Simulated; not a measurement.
# Sn₂ClF₃ — ³⁷Cl nuclear quadrupole resonance

Cell: a structure deposited in the COD, its atoms then relaxed with PBE in this cell.

```xyz
24
Lattice="7.8800 0.0000 0.0000 0.0000 7.8800 0.0000 0.0000 0.0000 7.8800" Properties=species:S:1:pos:R:3 pbc="T T T"
Sn    4.7611    4.7590    4.7592
Sn    7.0589    3.1210    0.8192
Sn    0.8211    7.0610    3.1208
Sn    3.1189    0.8190    7.0608
Sn    7.3201    7.3210    7.3218
Sn    4.4999    0.5590    3.3818
Sn    3.3801    4.4990    0.5582
Sn    0.5599    3.3810    4.4982
Cl    2.0482    2.0480    2.0511
Cl    1.8918    5.8320    5.9911
Cl    5.9882    1.8920    5.8289
Cl    5.8318    5.9880    1.8889
F     0.9508    6.8492    0.9814
F     2.9892    1.0308    4.9214
F     4.8908    4.9708    6.8986
F     6.9292    2.9092    2.9586
F     6.8460    0.9816    0.9504
F     4.9740    6.8984    4.8904
F     2.9060    2.9584    6.9296
F     1.0340    4.9216    2.9896
F     0.9802    0.9516    6.8478
F     2.9598    6.9284    2.9078
F     4.9202    2.9884    1.0322
F     6.8998    4.8916    4.9722
```

Sites (sets of like atoms) are named by element and the number of their first atom in this list.

Method: Kohn–Sham DFT, PBE, plane waves and PAW, scalar-relativistic, 420 eV cutoff, Γ-centred 3×3×3 k-points, fixed occupations.

³⁷Cl: I = 3/2, Q = -63.93 mb (year-2017 value). Static lattice, zero field.

Task: At which frequencies do the ³⁷Cl NQR lines lie?

Result: For I = 3/2 there is one line, ν = (|C_Q|/2)(1 + η²/3)^½.

```csv
site,atoms,V_zz (10²¹ V/m²),C_Q (MHz),η,line frequencies (MHz)
Cl,"9, 10, 11, 12",-2.38,3.68,0.01,1.84
```

Task: And for ³⁵Cl (I = 3/2, Q = -81.12 mb) on Cl?

Result: C_Q scales with Q to 4.67 MHz, with lines at 2.33 MHz.

Without spin–orbit coupling (the program notes it for Sn) the gradients can shift by some per cent, and by up to a factor of two, as the program warns.

The run behind this (24 atoms in its input) needed 20 min of wall time on 4 threads of Arm Neoverse N1. Launch command: `dft run input.yaml --threads 4 --pin off --max-ram 8192MiB --backend cpu --events-out ev --progress --plain --runs-dir out`. The host was shared, so the time is rough. The program was a development build.
